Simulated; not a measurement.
Input

```yaml
crystal:
  lattice:
    - [-1.5436774558, 1.5436774558, 1.5436774558]
    - [1.5436774558, -1.5436774558, 1.5436774558]
    - [1.5436774558, 1.5436774558, -1.5436774558]
  atoms:
    - { symbol: Re, position: [0.0, 0.0, 0.0] }
hamiltonian:
  xc: lda
  pseudopotentials:
    kind: paw
    paw:
      Re: "pseudopotentials/Re.paw"
basis:
  ecutwfc: 420
  fft_grid_basis: typed
kpoints:
  mp_grid: { grid: [14, 14, 14], shift: [0, 0, 0] }
magnetization:
  spin_polarized: false
scf:
  occupations: { method: fermi_dirac, width: 0.1 }
relax:
  max_steps: 60
  f_tol: 0.01
  cell: {}
```

Terminal output

```
Warning: the record states the generating functional pbe (its physics header spells it `PBE`), which answers neither for hamiltonian.xc's functional nor for the lda family's — results may be inconsistent (PPs are generated against a specific XC)
Engine: dft, aarch64-unknown-linux-gnu
Pseudopotentials: kind: paw
Pseudopotential: Re, paw, valence charge 15, recommended cutoff 420 eV (normal) 
Functional definition: SPW92
  exchange = slater_x
  correlation = pw_c
Crystal: 1 atoms, lattice volume = 14.714 Å³
Basis set: ecut = 420 eV, 321 PW (Γ)
Bands: 12, of which v1, the nominal top of the filled ones, is band 8 counted from 1 (7 counted from 0)
Symmetry: 48 space group operations
Space group: Im-3m (ITA 229), of the structure as read, at distance tolerance 2.5e-5 Å
k-points: 104 of 2744
Non-local potential: Re, projectors of the file, l = 0: 3, l = 1: 2, l = 2: 2, l = 3: 1
PAW form: soft (Blöchl's): semilocal exchange-correlation on the pseudo side does not see the compensation charge
PAW frozen core: Re, regenerated for the run's functional, and the local potential with it (the file was generated under x = pbe(κ = 0.804, μ = 0.2195149727645171), c = pbe(β = 0.06672455060314922))
PAW one-centre angular grid: Re, 590 points (default); XC on 64 Gauss nodes
Initial density: superposition of atomic densities (neutral atoms: chi_scale 0, normalization atom), corrected by the library's trained network
Initial wavefunctions: pseudopotential atomic-orbital guess
Functional: x = slater, c = lda
SCF iter   1: F=—  HF=-10607.332037 eV  |F-HF|=—  |Δ(HF+E_count)|=         —  Δρ=8.11e-3  dr2=2.05e-3  ethr=1.77e-3  ⟨swp⟩=5.0  Hψ=6598  notcnv=0
SCF iter   2: F=—  HF=-10607.331774 eV  |F-HF|=—  |Δ(HF+E_count)|=   2.64e-4  Δρ=3.90e-3  dr2=4.50e-4  ethr=1.37e-5  ⟨swp⟩=1.4  Hψ=2177  notcnv=0
SCF iter   3: F=—  HF=-10607.331747 eV  |F-HF|=—  |Δ(HF+E_count)|=   2.67e-5  Δρ=1.79e-4  dr2=1.65e-6  ethr=3.00e-6  ⟨swp⟩=1.0  Hψ=1247  notcnv=0
SCF iter   4: F=—  HF=-10607.331745 eV  |F-HF|=—  |Δ(HF+E_count)|=   2.31e-6  Δρ=5.75e-5  dr2=1.58e-7  ethr=1.10e-8  ⟨swp⟩=2.2  Hψ=1943  notcnv=0
iter 5 did not close the SCF: its close was put off for the readings that it lacked (scf_convergence_deferred on its scf_iter line)
SCF iter   5: F=-10607.331745 eV  HF=-10607.331745 eV  |F-HF|=8.91e-10  |Δ(HF+E_count)|=   3.06e-8  Δρ=6.17e-6  dr2=1.46e-9  ethr=1.06e-9  ⟨swp⟩=2.6  Hψ=1917  notcnv=0
SCF iter   6: F=-10607.331745 eV  HF=-10607.331745 eV  |F-HF|=3.64e-12  |Δ(HF+E_count)|=  6.42e-10  Δρ=1.31e-6  dr2=4.63e-11  ethr=9.76e-12  ⟨swp⟩=1.2  Hψ=3707  notcnv=0
SCF 1 converged in 6 iterations: F = -10607.331745 eV  dr2 = 4.63e-11
relax step   1: F+E_penalty+E_count = -10607.33174453 eV  Δ(F+E_penalty+E_count) = +0.000e0 eV  max|allowed force component| = 0.000e0 eV/Å  Δτ_max = 0.0000 Å  P = -6.581 GPa  Ω = 14.714 Å³  (6 SCF iters, dr2 threshold 1.00e-7 eV, accepted)
...
SCF iter   1: F=—  HF=-10607.337211 eV  |F-HF|=—  |Δ(HF+E_count)|=         —  Δρ=4.79e-5  dr2=9.62e-8  ethr=6.64e-10  ⟨swp⟩=3.2  Hψ=8751  notcnv=0
SCF iter   2: F=-10607.337211 eV  HF=-10607.337211 eV  |F-HF|=2.04e-8  |Δ(HF+E_count)|=   5.35e-8  Δρ=2.40e-5  dr2=2.20e-8  ethr=6.42e-10  ⟨swp⟩=3.8  Hψ=3405  notcnv=0
SCF 4 converged in 2 iterations: F = -10607.337211 eV  dr2 = 2.20e-8
relax step   4: F+E_penalty+E_count = -10607.33721070 eV  Δ(F+E_penalty+E_count) = -3.754e-5 eV  max|allowed force component| = 0.000e0 eV/Å  Δτ_max = 0.0000 Å  P = +0.015 GPa  Ω = 14.460 Å³  energy of the carried Pulay correction = +1.828e-4 eV  (2 SCF iters, dr2 threshold 1.00e-7 eV, accepted)
Initial wavefunctions: pseudopotential atomic-orbital guess (no wavefunctions were taken with the density)
iter 1 solved again at ethr=3.65e-8 eV; its pass at ethr=3.10e-3 eV (dr2=5.48e-6 eV) is discarded
SCF iter   1: F=—  HF=-10607.337028 eV  |F-HF|=—  |Δ(HF+E_count)|=         —  Δρ=4.71e-5  dr2=6.31e-8  ethr=3.65e-8  ⟨swp⟩=3.0  Hψ=9910  notcnv=0
SCF iter   2: F=—  HF=-10607.337030 eV  |F-HF|=—  |Δ(HF+E_count)|=   2.50e-6  Δρ=2.14e-5  dr2=1.19e-8  ethr=4.21e-10  ⟨swp⟩=1.7  Hψ=1633  notcnv=0
SCF iter   3: F=—  HF=-10607.337030 eV  |F-HF|=—  |Δ(HF+E_count)|=   1.07e-9  Δρ=1.31e-6  dr2=1.11e-10  ethr=7.91e-11  ⟨swp⟩=2.1  Hψ=1887  notcnv=0
SCF iter   4: F=-10607.337030 eV  HF=-10607.337030 eV  |F-HF|=1.82e-12  |Δ(HF+E_count)|=  3.64e-12  Δρ=4.18e-7  dr2=3.80e-12  ethr=1.00e-12  ⟨swp⟩=5.7  Hψ=4611  notcnv=0
SCF 5 converged in 4 iterations: F = -10607.337030 eV  dr2 = 3.80e-12
relax step   5: F+E_penalty+E_count = -10607.33703013 eV  Δ(F+E_penalty+E_count) = +1.806e-4 eV  max|allowed force component| = 0.000e0 eV/Å  Δτ_max = 0.0000 Å  P = +0.011 GPa  Ω = 14.460 Å³  stress off target by 1.06e-2 GPa  SCF on the basis re-selected at this cell (its energy is not comparable with the rows above)  (4 SCF iters)
basis re-selected at this cell: Δ(F+E_penalty+E_count) = +1.806e-4 eV, ΔP = -0.004 GPa vs the last step (what re-selecting the basis moved, of the pressure what is left beyond the Pulay correction that the steps carried, after the strain that the cell walked since its last selection, with what the two solves' SCF thresholds leave and, on support functions, any second-order correction that the steps lacked; it is no measure of the basis error at this ecutwfc). This SCF's stress stands 1.06e-2 GPa from its target on what of the cell is left free (relax.cell.stress_tol is 5.00e-2 GPa) and its largest allowed force component is 0.00e0 eV/Å (relax.f_tol is 1.00e-2 eV/Å): within both
SCF converged after 4 iterations
Free energy (F): -10607.337030 eV
Harris-Foulkes:  -10607.337030 eV  (|F-HF|=1.82e-12)
Internal energy: -10607.305395 eV  (E = F + TS)
E sigma→0 (E₀):  -10607.321213 eV
Entropy (-TS):   -0.031635 eV (-31.635 meV/atom)
Fermi energy:    25.068120 eV
--- Per-component energies (eV) ---
  E_band       = -69.594801
  E_kinetic    = 543.295869
  E_local      = -749.021901  (includes V_loc(G=0)·N_el)
  E_nonlocal   = 54.071615
  E_hartree    = 268.059058
  E_xc         = -401.469246
  E_vxc        = -305.449566  (∫ρ·V_xc dr)
  E_paw        = -8401.920952  (= ΣΔE_a)
  E_vpaw       = -148.608869  (= ΣTr[D̂ρ^β])
  E_aug_tail   = -0.000077  (compensation charges beyond the density's cutoff)
  E_ewald      = -1920.638837
  E_core_change = 0.319076  (= ΣΔE_core)
  E_smearing   = -0.031635  (= −TS)
  E_closure    = 0.000000  (closes the sum)
  Σ components = -10607.337030   (vs F -10607.337030, Δ=0.00e0)
--- Forces (eV/Å), atoms counted from 1 ---
  atom   1  Re     0.00000000    -0.00000000     0.00000000
  max |Σ_I F_I| component: 3.29e-30 eV/Å
--- Stress (GPa, compression-positive) ---
        0.010629       0.000000       0.000000
        0.000000       0.010629       0.000000
        0.000000       0.000000       0.010629
  P = ⅓ Tr σ = 0.0106 GPa (0.106 kbar)
--- Relaxed structure (4 steps of the walk, 3 accepted, 1 SCFs on fresh bases) ---
  F+E_penalty+E_count = -10607.33703013 eV   max|allowed force component| = 0.000e0 eV/Å   (the final SCF, on the basis selected at the relaxed cell)
  cell:  # Å, volume = 14.4602 Å³
    - [-1.534753158702903, 1.534753158702903, 1.534753158702903]
    - [1.534753158702903, -1.534753158702903, 1.534753158702903]
    - [1.534753158702903, 1.534753158702903, -1.534753158702903]
  atoms:
    - { symbol: Re, position: [0.0, 0.0, 0.0] }
```

Timing: the run behind this took 2.6 s (wall time) on 2 threads of Arm Neoverse V1. The host was shared, so the time is rough. The program was a development build.
